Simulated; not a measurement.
## Relaxing palladium (bcc)

Theory: DFT, RPBE, plane waves (420 eV) with PAW, scalar-relativistic. (PAW data from PBE, frozen cores regenerated.)

k-point mesh 14×14×14, Fermi-Dirac smearing 0.05 eV, starting moments 0.50 μB. Cell and atoms relax.

Starting structure:

```
Pd
1.0
    -1.54367    1.54367    1.54367
     1.54367   -1.54367    1.54367
     1.54367    1.54367   -1.54367
Pd
1
Direct
  0.00000 0.00000 0.00000
```

What cell does the relaxation end in?

Im-3m with a = 3.169 Å; 15.91 Å³ per atom against 14.71 at the start (8.1 %).

How much energy does the relaxation gain?

48.1 meV per atom.

Which magnetic state does it end in?

non-magnetic.

The RPBE relaxation behind this took 11 s (wall time) on 2 threads (processor not recorded). The program was a development build.
